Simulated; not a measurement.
All numbers below come from DFT PBE, scalar-relativistic, plane waves, PAW. All cells share a 420 eV cutoff and Γ-centred k meshes spaced at most about 0.3 Å⁻¹ (about 0.25 or finer for metals, 2π included). Spin is collinear.

All energies are static (0 K, no zero-point motion).

**Question.** Order these relaxed structures of Eu2BeAs2 by energy, lowest first, with the energy over the lowest of them.
A.
(parallel moments up to 6.7 μB)
```xyz
5
Lattice="5.7159 0.0000 0.0000 0.0000 5.7159 0.0000 0.0000 0.0000 4.0632" Properties=species:S:1:pos:R:3 pbc="T T T"
Eu    0.0000    2.8580    2.0316
Eu    2.8580    0.0000    2.0316
Be    2.8580    2.8580    0.0000
As    2.8580    2.8580    2.0316
As    0.0000    0.0000    0.0000
```

B.
(parallel moments up to 6.6 μB)
```xyz
5
Lattice="5.4987 0.0000 0.0000 0.0000 5.4987 0.0000 0.0000 0.0000 5.2684" Properties=species:S:1:pos:R:3 pbc="T T T"
Eu    0.0000    0.0000    2.6342
Eu    2.7493    2.7493    0.0000
Be    2.7493    2.7493    2.6342
As    0.0000    2.7493    2.6342
As    2.7493    0.0000    2.6342
```

**Answer.** A (0 meV/atom), B (484 meV/atom). Forms: A P4/mmm; B P4/mmm. Counting As atoms around Be and Eu (those within 1.25 times the shortest such distance or 1.15 times the sum of covalent radii; a plus sign parts nearer from farther groups; the shortest distance is added where it is long for a bond; a slash parts the counts of unlike sites): A has Eu 2+4, Be 2; B has Eu 4/8 from 3.8 Å, Be 4 from 2.7 Å. Both come from invented guesses.

The 4f shell of Eu is treated without a Hubbard U, which places its levels poorly. The magnetic state reached may not be the lowest. Cells relaxed within their symmetry can be saddle points. Some types were kept out of the candidates beforehand, so the set may lack a known form.
